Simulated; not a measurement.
**YGa2 (P6/mmm): test of the smearing width from a Python script**

How much does the smearing width move the energy of YGa2 (P6/mmm)? The task is a test of the smearing width, for YGa2 (P6/mmm).

Computed with an electronic-structure code, driven from Python. Level of theory: DFT LDA, plane waves, PAW.

## (1) Starting point

It takes space group P6/mmm (No. 191, hexagonal). The conventional cell has a = 4.217 Å, b = 4.217 Å, c = 4.111 Å, α = 90.00°, β = 90.00°, γ = 120.00°. Y (site symmetry 6/mmm) is surrounded by 12 Ga at 3.19 Å. Around Ga (site symmetry -6m2) lie 3 Ga at 2.43 Å.

The script holds or builds the structure itself.

## (2) The script

The input, run_smear.py:

```python
"""How the energy of YGa2 depends on the smearing."""

import dft as az
from tabulate import tabulate

structure = (
    az.Lattice.from_parameters(4.217, 4.217, 4.111, alpha=90, beta=90, gamma=120)
    .space_group(191)
    .atom("Y", [0.0, 0.0, 0.0])
    .atom("Ga", [1 / 3, 2 / 3, 0.5])
)

model = structure.calculation().functional("lda").kpoints(density=3.4).scf(tolerance=1e-08)

rows = []
for value in [0.3, 0.2, 0.1, 0.05]:
    report = model.occupations("fermi_dirac", width=value).run(threads=1, pin="off").report
    rows.append((value, report["free_energy_ev"] / len(report["lattice"]["sites"]), report["n_iterations"], report["n_kpoints"]))

print(tabulate(rows, headers=["width (eV)", "F/atom (eV)", "iterations", "k-points"], floatfmt=".4f", tablefmt="simple"))

# the last row is the reference
for row in rows[:-1]:
    shift = 1000 * (row[1] - rows[-1][1])
    print(f"{row[0]}: {shift:+.2f} meV/atom" + ("  (within 2 meV)" if abs(shift) < 2 else ""))
```

## (3) The input behind the calls

The package turns the script's settings into the engine's input (first run):

```yaml
crystal:
  lattice:
    a: 4.217
    b: 4.217
    c: 4.111
    alpha: 90.0
    beta: 90.0
    gamma: 120.0
  space_group: 191
  atoms:
    - { symbol: "Y", position: [0.0, 0.0, 0.0] }
    - { symbol: Ga, position: [0.3333333333333333, 0.6666666666666666, 0.5] }
kpoints:
  mp_grid:
    kspacing: 0.29411764705882354
hamiltonian:
  xc: lda
scf:
  convergence:
    dr2_threshold: 1.0e-08
  occupations:
    method: fermi_dirac
    width: 0.3
```

## (4) Running it

Run with:

```sh
$ python run_smear.py
```

The log of the run:

```text
DeckWarning: basis.ecutwfc = 420 eV, auto-derived from the records' recommended cutoffs: set by Y (normal level)
  width (eV)    F/atom (eV)    iterations    k-points
------------  -------------  ------------  ----------
      0.3000     -3720.6204             8          28
      0.2000     -3720.5853             8          28
      0.1000     -3720.5650             8          28
      0.0500     -3720.5606             8          28
0.3: -59.80 meV/atom
0.2: -24.72 meV/atom
0.1: -4.37 meV/atom
```

(Warnings from the package without file and line.)

Wall time 10 s (1 thread of Arm Neoverse V1, shared host); peak memory 0.39 GiB.

## (5) Inputs of later runs

The engine's inputs for the other runs:

Run 2, against run 1:

```diff
@@ -23 +23 @@
-    width: 0.3
+    width: 0.2
```

Run 3, against run 1:

```diff
@@ -23 +23 @@
-    width: 0.3
+    width: 0.1
```

Run 4, against run 1:

```diff
@@ -23 +23 @@
-    width: 0.3
+    width: 0.05
```

## (6) Run by run

From the records of these 4 runs:

```csv
run,width (eV),energy from run 4 (meV/atom),the same at zero width (meV/atom),SCF cycles,CPU time (s)
1,0.3,-59.80,2.81,8,2.4
2,0.2,-24.72,1.82,8,2.2
3,0.1,-4.37,0.86,8,2.2
4,0.05,0.00,0.00,8,2.1
```

Energies are free energies F = E - TS of the smeared occupations. 

## (7) Results

```
                              quantity           value
                         runs compared               4
       last run but one, from the last  -4.37 meV/atom
within 5 meV/atom of the last run from             0.1
```

Going from 0.05 to 0.3 eV changes F by -59.8 meV an atom. With this scheme F falls roughly as the square of the width; the report's estimate for zero width (energy_sigma0_ev) moves by only +2.8 meV. Notes:
- The run is spin-unpolarised.
- For a metal this k-point mesh is coarse: on a finer one energies can move by several to tens of meV an atom and pressures by half a GPa or more, differences at one mesh by less.
- The smearing is wide enough that free energy and stress hold a thermal part of the electrons.
- The narrowest width needs the finest mesh, so the last row is no converged reference.
